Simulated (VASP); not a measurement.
Here is a VASP 6.6.1 calculation.

Contents of INCAR:

```
  ALGO = Normal
  EDIFF = 1E-7
  ENCUT = 520
  ISIF = 2
  ISMEAR = 0
  ISPIN = 2
  LASPH = True
  LCHARG = False
  LDAU = True
  LDAUJ = 0 0
  LDAUL = 2 -1
  LDAUPRINT = 1
  LDAUTYPE = 2
  LDAUU = 4 0
  LMAXMIX = 4
  LORBIT = 11
  LREAL = False
  LWAVE = False
  MAGMOM = 1 0 0
  NELM = 80
  NUPDOWN = 3
  PREC = Accurate
  SIGMA = 0.05
```

Contents of KPOINTS:

```
k-points
0
Gamma
  6 6 6
```

The input POSCAR:

```
RuSe2
1.0
    1.9100530500      1.1027696400      5.7748097400
   -1.9100530500      1.1027696400      5.7748097400
    0.0000000000     -2.2055392900      5.7748097400
Ru Se
1 2
Direct
    0.0000000000      0.0000000000      0.0000000000
    0.2520000000      0.2520000000      0.2520000000
    0.7480000000      0.7480000000      0.7480000000
```

Potentials or basis: VASP PAW LDA potentials, release 64 (Ru_pv, Se).

Run with:

```console
$ cat potpaw_LDA.64/Ru_pv/POTCAR potpaw_LDA.64/Se/POTCAR > POTCAR
$ mpirun -np 1 vasp_std > vasp.out
```

Estimate the largest force.

0.308 eV/Å.

Estimate the pressure.

-8.6 GPa.

Eigenvalues of the final occupation matrices:
| site | spin | trace | eigenvalues |
| --- | --- | --- | --- |
| site 1 d | 1 | 4.11 | 0.72 0.72 0.89 0.89 0.89 |
| site 1 d | 2 | 1.71 | 0.14 0.29 0.29 0.49 0.49 |

Caveat: the moment is held away from its start; the total moment is fixed, so each spin has its own Fermi level. The state reached can hang on the start; a lower one may exist.

The LDA+U single point behind this (3 atoms in its input) took 4.1 min of wall time on one MPI rank of Intel Xeon Platinum 8259CL (Skylake/Cascade Lake). The host was shared with other jobs.
